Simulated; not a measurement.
Input

```yaml
crystal:
  lattice:
    - [-4.7506397044, 5.1422010598, 1.4112837177]
    - [5.1422010598, -4.7506397044, 1.4112837177]
    - [2.5089449815, 2.5089449815, -0.6941383782]
  atoms:
    - { symbol: As, position: [0.9360465993, 0.0639534007, 1.0] }
    - { symbol: As, position: [0.8139534007, 0.1860465993, 0.5] }
hamiltonian:
  xc: rpbe
  pseudopotentials:
    kind: paw
    paw:
      As: "pseudopotentials/As.paw"
basis:
  ecutwfc: 420
  fft_grid_basis: typed
kpoints:
  mp_grid: { grid: [18, 18, 14], shift: [0, 0, 0] }
magnetization:
  spin_polarized: false
scf:
  occupations: { method: fermi_dirac, width: 0.1 }
```

Terminal output

```
Engine: dft, aarch64-unknown-linux-gnu
Pseudopotentials: kind: paw
Pseudopotential: As, paw, valence charge 15, recommended cutoff 420 eV (normal) 
Functional definition: RPBE
  parameter kappa = 0.804
  parameter beta = 0.06672455060314922
  exchange = rpbe_x(kappa = kappa, mu = beta*pi^2/3)
  correlation = pbe_c(beta = beta)
Crystal: 2 atoms, lattice volume = 72.747 Å³
Basis set: ecut = 420 eV, 1411 PW (Γ)
Bands: 19, of which v1, the nominal top of the filled ones, is band 15 counted from 1 (14 counted from 0)
Symmetry: 4 space group operations
Space group: C2/c (ITA 15), of the structure as read, at distance tolerance 4.2e-5 Å
k-points: 1208 of 4536
Non-local potential: As, projectors of the file, l = 0: 2, l = 1: 2, l = 2: 3, l = 3: 1
PAW form: soft (Blöchl's): semilocal exchange-correlation on the pseudo side does not see the compensation charge
PAW frozen core: As, regenerated for the run's functional, and the local potential with it (the file was generated under x = pbe(κ = 0.804, μ = 0.2195149727645171), c = pbe(β = 0.06672455060314922))
PAW one-centre angular grid: As, 590 points (default); XC on 64 Gauss nodes
Initial density: superposition of atomic densities (neutral atoms: chi_scale 0, normalization atom), corrected by the library's trained network
Initial wavefunctions: pseudopotential atomic-orbital guess
Functional: x = rpbe, c = pbe(β = 0.06672455060314922)
SCF iter   1: F=—  HF=-9723.854986 eV  |F-HF|=—  |Δ(HF+E_count)|=         —  Δρ=1.90e-3  dr2=1.99e-3  ethr=1.77e-3  ⟨swp⟩=5.3  Hψ=107215  notcnv=0
SCF iter   2: F=—  HF=-9723.855147 eV  |F-HF|=—  |Δ(HF+E_count)|=   1.60e-4  Δρ=6.25e-4  dr2=4.35e-4  ethr=6.64e-6  ⟨swp⟩=2.0  Hψ=55368  notcnv=0
SCF iter   3: F=—  HF=-9723.854506 eV  |F-HF|=—  |Δ(HF+E_count)|=   6.41e-4  Δρ=1.62e-4  dr2=2.05e-5  ethr=1.45e-6  ⟨swp⟩=2.0  Hψ=41146  notcnv=0
SCF iter   4: F=—  HF=-9723.854504 eV  |F-HF|=—  |Δ(HF+E_count)|=   1.57e-6  Δρ=3.62e-5  dr2=9.45e-7  ethr=6.82e-8  ⟨swp⟩=2.0  Hψ=41192  notcnv=0
SCF iter   5: F=—  HF=-9723.854506 eV  |F-HF|=—  |Δ(HF+E_count)|=   1.64e-6  Δρ=9.59e-6  dr2=1.71e-7  ethr=3.15e-9  ⟨swp⟩=2.0  Hψ=29886  notcnv=0
SCF iter   6: F=-9723.854506 eV  HF=-9723.854506 eV  |F-HF|=6.92e-9  |Δ(HF+E_count)|=   2.76e-9  Δρ=2.79e-6  dr2=9.28e-9  ethr=3.33e-10  ⟨swp⟩=3.0  Hψ=54383  notcnv=0
SCF 1 converged in 6 iterations: F = -9723.854506 eV  dr2 = 9.28e-9
SCF converged after 6 iterations
Free energy (F): -9723.854506 eV
Harris-Foulkes:  -9723.854506 eV  (|F-HF|=6.92e-9)
Internal energy: -9723.838660 eV  (E = F + TS)
E sigma→0 (E₀):  -9723.846583 eV
Entropy (-TS):   -0.015846 eV (-7.923 meV/atom)
Fermi energy:    4.306566 eV
--- Per-component energies (eV) ---
  E_band       = -640.386395
  E_kinetic    = 202.933845
  E_local      = -5796.728030  (includes V_loc(G=0)·N_el)
  E_nonlocal   = -1344.525650
  E_hartree    = 2992.195023
  E_xc         = -157.494949
  E_vxc        = -156.553497  (∫ρ·V_xc dr)
  E_paw        = -3679.845107  (= ΣΔE_a)
  E_vpaw       = 470.093958  (= ΣTr[D̂ρ^β])
  E_aug_tail   = 0.000014  (compensation charges beyond the density's cutoff)
  E_ewald      = -1939.905496
  E_core_change = -0.468310  (= ΣΔE_core)
  E_smearing   = -0.015846  (= −TS)
  E_closure    = 0.000000  (closes the sum)
  Σ components = -9723.854506   (vs F -9723.854506, Δ=0.00e0)
```

Time and hardware: the run behind this (2 atoms in its input) took 31 s of wall time on 2 threads of Arm Neoverse V1. The host was shared with other jobs. The program was a development build.
